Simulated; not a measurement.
# The 2H-WS2 monolayer under a gate

Aim: charge, voltage and capacitance of the 2H-WS2 monolayer in a field-effect set-up.

Calculated with an electronic-structure code; plane-wave DFT, PBE-D3(BJ), built-in PAW.

### 1. Set-up

The cell holds 3 atoms: 2 S and 1 W. Cell: a = 3.180 Å, b = 3.180 Å, c = 37.976 Å, α = 90.0°, β = 90.0°, γ = 120.0°. Vacuum lies along c.

### 2. Relaxing the slab

The starting cell is a guess, so the in-plane lattice and the atoms are relaxed first, with the slab cut off from its images along the normal.

Contents of input.yaml:

```yaml
crystal:
  lattice:
    - [3.18, 0.0, 0.0]
    - [-1.59, 2.753960784, 0.0]
    - [0.0, 0.0, 37.9756202327]
  atoms:
    - { symbol: S, position: [0.3333333333, 0.6666666667, 0.4542387957] }
    - { symbol: W, position: [0.0, 0.0, 0.5] }
    - { symbol: S, position: [0.3333333333, 0.6666666667, 0.5457612043] }
  periodic: [true, true, false]
kpoints:
  mp_grid: { grid: [12, 12, 1] }
hamiltonian:
  xc: pbe
  dispersion: d3bj
scf:
  occupations: { method: fermi_dirac, width: 0.05 }
  convergence: { dr2_threshold: 1.0e-09 }
relax:
  f_tol: 0.004
  max_steps: 90
  cell: {}
output:
  write_potential: true
  write_density: true
  volumetric_format: npy
```

Run with:

```
$ dft run input.yaml --threads 4 --pin off --max-ram 6144MiB --backend cpu --events-out ev --progress --plain --runs-dir out
```

Numbers of over 12 decimals in the logs are rounded to 6 here.

The program printed:

```text
Warning: relax.cell: scf.convergence.dr2_threshold = 1e-9 eV is looser than the 1.65205205769e-10 eV advised for a relaxation that steers and ends on the stress (1e-10 eV for each atom of the cell: 3, times the square of relax.cell.stress_2d_tol = 0.05 N/m over 13.5 Å (the atoms' height at the walk's start and 5 Å past either face), 3.710e-2 GPa, over a crystal's default 0.05). What an SCF threshold leaves in a stress goes as its square root, and in the free energy as the threshold itself, and one threshold admits the most on a small cell: [figures from the program's tests cut] Set scf.convergence.dr2_threshold to 1.65205205769e-10 eV or tighter. [rest of the remark cut]
Engine: dft, aarch64-unknown-linux-gnu
Pseudopotentials: kind: paw
Pseudopotential: S, paw, valence charge 6, recommended cutoff 420 eV (normal), S.paw
Pseudopotential: W, paw, valence charge 14, recommended cutoff 420 eV (normal), W.paw
Functional definition: PBE
  parameter kappa = 0.804
  parameter beta = 0.066725
  exchange = pbe_x(kappa = kappa, mu = beta*pi^2/3)
  correlation = pbe_c(beta = beta)
Crystal: 3 atoms, lattice volume = 332.575 Å³
Basis set: ecut = 420 eV, 6523 PW (Γ), exchange–correlation on 48×48×512 points (8 copies of the dense FFT grid, shifted against one another)
Bands: 17, of which v1, the nominal top of the filled ones, is band 13 counted from 1 (12 counted from 0)
Symmetry: 12 space group operations
Space group: P-6m2 (ITA 187), of the structure as read, at distance tolerance 6.9e-5 Å
k-points: 19 of 144 (time reversal used)
Non-local potential: S, projectors of the file, l = 0: 2, l = 1: 2, l = 2: 2
Non-local potential: W, projectors of the file, l = 0: 3, l = 1: 2, l = 2: 2, l = 3: 1
PAW form: soft (Blöchl's): semilocal exchange-correlation on the pseudo side does not see the compensation charge
PAW one-centre angular grid: S, 110 points (default); XC on 64 Gauss nodes
PAW one-centre angular grid: W, 590 points (default); XC on 64 Gauss nodes
Initial density: superposition of atomic densities (neutral atoms: chi_scale 0, normalization atom), corrected by the library's trained network
Initial wavefunctions: pseudopotential atomic-orbital guess
Functional: x = pbe(κ = 0.804, μ = 0.219515), c = pbe(β = 0.066725)
SCF iter   1: F=—  HF=-12191.857137 eV  |F-HF|=—  |Δ(HF+E_count)|=         —  Δρ=2.09e-3  dr2=5.16e-3  ethr=1.77e-3  ⟨swp⟩=14.2  Hψ=3077  notcnv=0
preconditioner: auto → Resta (q_TF=auto, 1.784 Å⁻¹)  ε∞=2.2  [insulator: Δε(μ)=1.417 eV  Ē_g=7.998 eV  σ=0.050 eV  W_gap=1.00  n_scr=20 (ndim 8)  ℏωp=8.6 eV  f_vac=0.802  D(μ)=0.00/eV (n_scr^D=0)  ε∞_Penn≈2.2  vacuum switching on, ρ_ref=4.6e-3 e/Å³]
SCF iter   2: F=—  HF=-12191.863564 eV  |F-HF|=—  |Δ(HF+E_count)|=   6.43e-3  Δρ=1.13e-3  dr2=1.61e-3  ethr=1.99e-5  ⟨swp⟩=3.4  Hψ=1000  notcnv=0
SCF iter   3: F=—  HF=-12191.867110 eV  |F-HF|=—  |Δ(HF+E_count)|=   3.55e-3  Δρ=7.27e-4  dr2=6.70e-3  ethr=6.19e-6  ⟨swp⟩=3.8  Hψ=748  notcnv=0  recentre
SCF iter   4: F=—  HF=-12191.866296 eV  |F-HF|=—  |Δ(HF+E_count)|=   8.14e-4  Δρ=6.47e-5  dr2=7.61e-6  ethr=6.19e-6  ⟨swp⟩=2.1  Hψ=465  notcnv=0
SCF iter   5: F=—  HF=-12191.866284 eV  |F-HF|=—  |Δ(HF+E_count)|=   1.18e-5  Δρ=2.05e-5  dr2=1.02e-6  ethr=2.93e-8  ⟨swp⟩=4.4  Hψ=883  notcnv=0
SCF iter   6: F=—  HF=-12191.866285 eV  |F-HF|=—  |Δ(HF+E_count)|=   8.69e-7  Δρ=3.77e-6  dr2=9.56e-8  ethr=3.93e-9  ⟨swp⟩=3.3  Hψ=678  notcnv=0
SCF iter   7: F=—  HF=-12191.866285 eV  |F-HF|=—  |Δ(HF+E_count)|=   1.19e-7  Δρ=1.14e-6  dr2=5.89e-9  ethr=3.68e-10  ⟨swp⟩=3.1  Hψ=634  notcnv=0
SCF iter   8: F=-12191.866285 eV  HF=-12191.866285 eV  |F-HF|=3.74e-9  |Δ(HF+E_count)|=  3.47e-10  Δρ=3.65e-7  dr2=6.97e-10  ethr=3.85e-12  ⟨swp⟩=13.8  Hψ=2974  notcnv=0
SCF 1 converged in 8 iterations: F = -12191.866285 eV  dr2 = 6.97e-10
  greatest PAW one-centre occupation: 1.000 electrons in one spin orbital (limit 2), on the W atom at site 1 (counted from 0), in its partial waves of l = 0
relax step   1: F+E_penalty+E_count = -12191.86628501 eV  Δ(F+E_penalty+E_count) = +0.000e0 eV  max|allowed force component| = 2.673e0 eV/Å  Δτ_max = 0.0000 Å  P = -6.287 N/m  Ω = 332.575 Å³  fix = [c, alpha, beta]  reactions: c -0.000 N/m  (8 SCF iters, accepted)
Crystal: 3 atoms, lattice volume = 330.746 Å³
Basis set: ecut = 420 eV, 6451 PW (Γ), exchange–correlation on 48×48×512 points (8 copies of the dense FFT grid, shifted against one another)
Initial density: handed on by an earlier stage of this run
Initial wavefunctions: those handed on with the density
iter 1 solved again at ethr=9.47e-4 eV; its pass at ethr=3.10e-3 eV (dr2=2.46e-1 eV) is discarded
SCF iter   1: F=—  HF=-12192.392236 eV  |F-HF|=—  |Δ(HF+E_count)|=         —  Δρ=6.86e-3  dr2=2.56e-1  ethr=9.47e-4  ⟨swp⟩=1.8  Hψ=3440  notcnv=0
preconditioner: auto → Resta (q_TF=auto, 1.786 Å⁻¹)  ε∞=2.0  [insulator: Δε(μ)=1.633 eV  Ē_g=8.783 eV  σ=0.050 eV  W_gap=1.00  n_scr=20 (ndim 8)  ℏωp=8.7 eV  f_vac=0.815  D(μ)=0.00/eV (n_scr^D=0)  ε∞_Penn≈2.0  vacuum switching on, ρ_ref=5.6e-3 e/Å³]
SCF iter   2: F=—  HF=-12192.368680 eV  |F-HF|=—  |Δ(HF+E_count)|=   2.36e-2  Δρ=4.26e-3  dr2=1.63e-1  ethr=9.47e-4  ⟨swp⟩=3.8  Hψ=718  notcnv=0
SCF iter   3: F=—  HF=-12192.342432 eV  |F-HF|=—  |Δ(HF+E_count)|=   2.62e-2  Δρ=2.10e-3  dr2=1.25e-2  ethr=6.27e-4  ⟨swp⟩=3.1  Hψ=685  notcnv=0
SCF iter   4: F=—  HF=-12192.340157 eV  |F-HF|=—  |Δ(HF+E_count)|=   2.27e-3  Δρ=4.38e-4  dr2=6.14e-4  ethr=4.80e-5  ⟨swp⟩=3.3  Hψ=668  notcnv=0
SCF iter   5: F=—  HF=-12192.340125 eV  |F-HF|=—  |Δ(HF+E_count)|=   3.19e-5  Δρ=1.31e-4  dr2=7.05e-5  ethr=2.36e-6  ⟨swp⟩=3.4  Hψ=694  notcnv=0
SCF iter   6: F=—  HF=-12192.340077 eV  |F-HF|=—  |Δ(HF+E_count)|=   4.87e-5  Δρ=3.39e-5  dr2=5.43e-6  ethr=2.71e-7  ⟨swp⟩=3.5  Hψ=718  notcnv=0
SCF iter   7: F=—  HF=-12192.340067 eV  |F-HF|=—  |Δ(HF+E_count)|=   9.35e-6  Δρ=6.35e-6  dr2=1.14e-7  ethr=2.09e-8  ⟨swp⟩=3.2  Hψ=665  notcnv=0
SCF iter   8: F=—  HF=-12192.340071 eV  |F-HF|=—  |Δ(HF+E_count)|=   4.12e-6  Δρ=1.22e-6  dr2=5.00e-9  ethr=4.39e-10  ⟨swp⟩=4.2  Hψ=808  notcnv=0
SCF iter   9: F=-12192.340071 eV  HF=-12192.340071 eV  |F-HF|=7.42e-10  |Δ(HF+E_count)|=  8.09e-10  Δρ=1.97e-7  dr2=1.20e-10  ethr=3.85e-12  ⟨swp⟩=14.1  Hψ=2966  notcnv=0
SCF 2 converged in 9 iterations: F = -12192.340071 eV  dr2 = 1.20e-10
relax step   2: F+E_penalty+E_count = -12192.34007130 eV  Δ(F+E_penalty+E_count) = -4.738e-1 eV  max|allowed force component| = 5.970e-1 eV/Å  Δτ_max = 0.1949 Å  P = +0.572 N/m  Ω = 330.746 Å³  energy of the carried Pulay correction = +4.442e-5 eV  fix = [c, alpha, beta]  reactions: c +0.000 N/m  (9 SCF iters, accepted)
Crystal: 3 atoms, lattice volume = 328.343 Å³
Basis set: ecut = 420 eV, 6343 PW (Γ), exchange–correlation on 48×48×512 points (8 copies of the dense FFT grid, shifted against one another)
iter 1 solved again at ethr=2.68e-5 eV; its pass at ethr=3.10e-3 eV (dr2=6.98e-3 eV) is discarded
SCF iter   1: F=—  HF=-12192.359171 eV  |F-HF|=—  |Δ(HF+E_count)|=         —  Δρ=1.35e-3  dr2=6.43e-3  ethr=2.68e-5  ⟨swp⟩=3.2  Hψ=3259  notcnv=0
preconditioner: auto → Resta (q_TF=auto, 1.788 Å⁻¹)  ε∞=2.0  [insulator: Δε(μ)=1.955 eV  Ē_g=8.758 eV  σ=0.050 eV  W_gap=1.00  n_scr=20 (ndim 8)  ℏωp=8.7 eV  f_vac=0.810  D(μ)=0.00/eV (n_scr^D=0)  ε∞_Penn≈2.0  vacuum switching on, ρ_ref=5.6e-3 e/Å³]
SCF iter   2: F=—  HF=-12192.358307 eV  |F-HF|=—  |Δ(HF+E_count)|=   8.64e-4  Δρ=6.89e-4  dr2=3.61e-3  ethr=2.47e-5  ⟨swp⟩=2.6  Hψ=594  notcnv=0
SCF iter   3: F=—  HF=-12192.357812 eV  |F-HF|=—  |Δ(HF+E_count)|=   4.95e-4  Δρ=4.65e-4  dr2=9.12e-4  ethr=1.39e-5  ⟨swp⟩=2.9  Hψ=570  notcnv=0
SCF iter   4: F=—  HF=-12192.357694 eV  |F-HF|=—  |Δ(HF+E_count)|=   1.17e-4  Δρ=2.24e-4  dr2=2.07e-4  ethr=3.51e-6  ⟨swp⟩=2.1  Hψ=463  notcnv=0
SCF iter   5: F=—  HF=-12192.357671 eV  |F-HF|=—  |Δ(HF+E_count)|=   2.38e-5  Δρ=4.30e-5  dr2=4.81e-6  ethr=7.95e-7  ⟨swp⟩=3.4  Hψ=568  notcnv=0
SCF iter   6: F=—  HF=-12192.357639 eV  |F-HF|=—  |Δ(HF+E_count)|=   3.15e-5  Δρ=1.32e-5  dr2=1.14e-6  ethr=1.85e-8  ⟨swp⟩=3.8  Hψ=776  notcnv=0
SCF iter   7: F=—  HF=-12192.357643 eV  |F-HF|=—  |Δ(HF+E_count)|=   4.33e-6  Δρ=1.82e-6  dr2=1.29e-8  ethr=4.38e-9  ⟨swp⟩=3.2  Hψ=569  notcnv=0
SCF iter   8: F=—  HF=-12192.357643 eV  |F-HF|=—  |Δ(HF+E_count)|=   3.00e-9  Δρ=5.01e-7  dr2=2.16e-9  ethr=4.96e-11  ⟨swp⟩=4.3  Hψ=854  notcnv=0
SCF iter   9: F=-12192.357643 eV  HF=-12192.357643 eV  |F-HF|=1.53e-10  |Δ(HF+E_count)|=  4.95e-10  Δρ=1.93e-7  dr2=2.39e-10  ethr=3.85e-12  ⟨swp⟩=13.6  Hψ=2757  notcnv=0
SCF 3 converged in 9 iterations: F = -12192.357643 eV  dr2 = 2.39e-10
relax step   3: F+E_penalty+E_count = -12192.35764347 eV  Δ(F+E_penalty+E_count) = -1.757e-2 eV  max|allowed force component| = 1.366e-1 eV/Å  Δτ_max = 0.0400 Å  P = -0.305 N/m  Ω = 328.343 Å³  energy of the carried Pulay correction = +1.032e-4 eV  fix = [c, alpha, beta]  reactions: c -0.000 N/m  (9 SCF iters, accepted)
[...]
relax step   4: F+E_penalty+E_count = -12192.35859430 eV  Δ(F+E_penalty+E_count) = -9.508e-4 eV  max|allowed force component| = 4.600e-3 eV/Å  Δτ_max = 0.0065 Å  P = -0.005 N/m  Ω = 328.256 Å³  energy of the carried Pulay correction = +1.053e-4 eV  fix = [c, alpha, beta]  reactions: c -0.000 N/m  (7 SCF iters, accepted)
[...]
relax step   5: F+E_penalty+E_count = -12192.35859497 eV  Δ(F+E_penalty+E_count) = -6.723e-7 eV  max|allowed force component| = 4.391e-5 eV/Å  Δτ_max = 0.0003 Å  P = -0.000 N/m  Ω = 328.275 Å³  energy of the carried Pulay correction = +1.048e-4 eV  fix = [c, alpha, beta]  reactions: c -0.000 N/m  (5 SCF iters, accepted)
Initial wavefunctions: pseudopotential atomic-orbital guess (no wavefunctions were taken with the density)
iter 1 solved again at ethr=1.55e-7 eV; its pass at ethr=3.10e-3 eV (dr2=4.02e-5 eV) is discarded
SCF iter   1: F=—  HF=-12192.358518 eV  |F-HF|=—  |Δ(HF+E_count)|=         —  Δρ=8.54e-6  dr2=3.47e-8  ethr=1.55e-7  ⟨swp⟩=6.8  Hψ=5147  notcnv=0
SCF iter   2: F=—  HF=-12192.358480 eV  |F-HF|=—  |Δ(HF+E_count)|=   3.82e-5  Δρ=4.31e-6  dr2=9.93e-9  ethr=1.34e-10  ⟨swp⟩=5.2  Hψ=1065  notcnv=0
SCF iter   3: F=—  HF=-12192.358480 eV  |F-HF|=—  |Δ(HF+E_count)|=   8.01e-9  Δρ=1.49e-6  dr2=2.25e-8  ethr=3.82e-11  ⟨swp⟩=3.0  Hψ=664  notcnv=0
SCF iter   4: F=-12192.358480 eV  HF=-12192.358480 eV  |F-HF|=6.24e-10  |Δ(HF+E_count)|=   3.38e-9  Δρ=2.88e-7  dr2=6.87e-11  ethr=3.85e-12  ⟨swp⟩=15.6  Hψ=3588  notcnv=0
SCF 6 converged in 4 iterations: F = -12192.358480 eV  dr2 = 6.87e-11
relax step   6: F+E_penalty+E_count = -12192.35848004 eV  Δ(F+E_penalty+E_count) = +1.149e-4 eV  max|allowed force component| = 9.060e-5 eV/Å  Δτ_max = 0.0000 Å  P = +0.002 N/m  Ω = 328.275 Å³  fix = [c, alpha, beta]  reactions: c +0.000 N/m  stress off target by 1.94e-3 N/m on what of the cell is left free  SCF on the basis re-selected at this cell (its energy is not comparable with the rows above)  (4 SCF iters)
basis re-selected at this cell: Δ(F+E_penalty+E_count) = +1.149e-4 eV, ΔP = +0.002 N/m vs the last step (what re-selecting the basis moved, of the pressure what is left beyond the Pulay correction that the steps carried, after the strain that the cell walked since its last selection, with what the two solves' SCF thresholds leave and, on support functions, any second-order correction that the steps lacked; it is no m [...]
WARN: The output density's exchange-correlation potential varies sharply where the density is thin. Do not read a vacuum level from v_tot or v_xc, or from such a field of the output density. On a cell that repeats whose density bears no net charge and no dipole along the vacuum's axis use v_es (v_loc + v_h of the components); under efield.dipole_correction with no amplitude use v_es + v_field, which holds any externa [...]
SCF converged after 4 iterations
Free energy (F): -12192.358480 eV
Harris-Foulkes:  -12192.358480 eV  (|F-HF|=6.24e-10)
Internal energy: -12192.358480 eV  (E = F + TS)
E sigma→0 (E₀):  -12192.358480 eV
Fermi energy:    -4.737074 eV
--- Per-component energies (eV) ---
  E_band       = -622.085600
  E_kinetic    = 666.304665
  E_local      = -58578.152675  (includes V_loc(G=0)·N_el)
  E_nonlocal   = 57.290710
  E_hartree    = 28891.262410
  E_xc         = -462.122198
  E_vxc        = -414.961085  (∫ρ·V_xc dr)
  E_paw        = -9763.128049  (= ΣΔE_a)
  E_vpaw       = -135.091825  (= ΣTr[D̂ρ^β])
  E_aug_tail   = -0.000062  (compensation charges beyond the density's cutoff)
  E_ewald      = 26997.116358
  E_disp       = -0.929638  (pairwise vdW)
  E_smearing   = -0.000000  (= −TS)
  E_closure    = 0.000000  (closes the sum)
  Σ components = -12192.358480   (vs F -12192.358480, Δ=0.00e0)
--- Forces (eV/Å), atoms counted from 1 ---
  atom   1  S     -0.00000000    -0.00000000    -0.00009060
  atom   2  W      0.00000000     0.00000000    -0.00000000
  atom   3  S      0.00000000    -0.00000000     0.00009060
  max |Σ_I F_I| component: 2.54e-17 eV/Å
--- 2D stress c σ (N/m, compression-positive) ---
        0.001944       0.000000       0.000000
       -0.000000       0.001944       0.000000
        0.000000       0.000000       0.000000
  P = ½ c Tr σ = 0.0019 N/m
--- Band table (eV; the first three rows and the last of 19) ---
  k-point 0: bands = [... 9 lower, -7.8800, -7.2533, -7.2533, -5.8191, -2.7468, -2.7468, -2.6149, -2.6149]
  k-point 1: bands = [... 9 lower, -8.2501, -7.4381, -7.0917, -5.8682, -2.9120, -2.8493, -2.7190, -2.5305]
  k-point 2: bands = [... 9 lower, -8.0680, -7.8681, -7.1090, -6.1103, -3.3440, -2.9422, -2.8380, -2.0373]
  k-point 18: bands = [... 9 lower, -9.5819, -8.9744, -8.1156, -5.6865, -3.7663, -2.3938, -1.6156, -0.0475]
--- Relaxed structure (5 steps of the walk, 5 accepted, 1 SCFs on fresh bases) ---
  F+E_penalty+E_count = -12192.35848004 eV   max|allowed force component| = 9.060e-5 eV/Å   (the final SCF, on the basis selected at the relaxed cell)
  cell:  # Å, volume = 328.2751 Å³
    - [3.159375, 7.632702488640625e-19, 0]
    - [-1.579688, 2.736099, 0]
    - [0, 0, 37.9756202327]
  atoms:
    - { symbol: S, position: [0.333333, 0.666667, 0.458498] }
    - { symbol: W, position: [0, -2.8783559898885975e-17, 0.5] }
    - { symbol: S, position: [0.333333, 0.666667, 0.541502] }
```

Wall time 14 s (4 threads of Arm Neoverse V2, shared host); peak memory 0.59 GiB; 52 s of CPU time.

The steps of the relaxation:

```csv
step,energy less that of the first step (eV),largest force component (eV/Å),volume (Å³)
1,0.0000,2.6732,332.58
2,-0.4738,0.5970,330.75
3,-0.4914,0.1366,328.34
4,-0.4923,0.0046,328.26
5,-0.4923,0.0000,328.28
6*,-0.4922,0.0001,328.28
```

Relaxation steps marked * repeat the geometry before them on a plane-wave basis chosen anew for their cell, so energy and pressure can jump there.

The run keeps the 12 symmetry operations that it works with, so distortions that break them were not tested.

```csv
cell as run,before,after,change
a (Å),3.180,3.159,-0.6 %
b (Å),3.180,3.159,-0.6 %
```

The atoms that moved most (Å, along periodic axes as changes of fractional coordinates times the final cell, across vacuum about the mean position):

```csv
atom,dx,dy,dz,length
S1,0.000,0.000,0.162,0.162
S3,0.000,0.000,-0.162,0.162
```

The relaxed structure:

```cif
data_structure
_symmetry_space_group_name_H-M 'P 1'
_symmetry_Int_Tables_number 1
_cell_length_a 3.1594
_cell_length_b 3.1594
_cell_length_c 37.9756
_cell_angle_alpha 90.000
_cell_angle_beta 90.000
_cell_angle_gamma 120.000
_cell_volume 328.28
loop_
_atom_site_label
_atom_site_type_symbol
_atom_site_fract_x
_atom_site_fract_y
_atom_site_fract_z
_atom_site_occupancy
S1 S 0.33333 0.66667 0.45850 1
W2 W 0.00000 0.00000 0.50000 1
S3 S 0.33333 0.66667 0.54150 1
```

This step gave:

| Property | Result |
| --- | --- |
| gap on the k-mesh | 1.920 eV |

The lattice constant a goes from 3.180 to 3.159 Å.

(Continued in part 2 of 3.)

[Logs are printed without paths, hosts, clocks, repeated set-up lines and the standing remarks that a program may print on its own settings, such as how far it seeks lower states.]

[Hosts, paths, dates, database ids (printed as entryN), source tags and the programs' standing remarks are cut or masked in the printed files.]

[Maps of the electrostatic potential energy from the program leave out the sawtooth potential of an applied field or a dipole correction, so their vacuum need not be flat; planar profiles and work functions include it.]
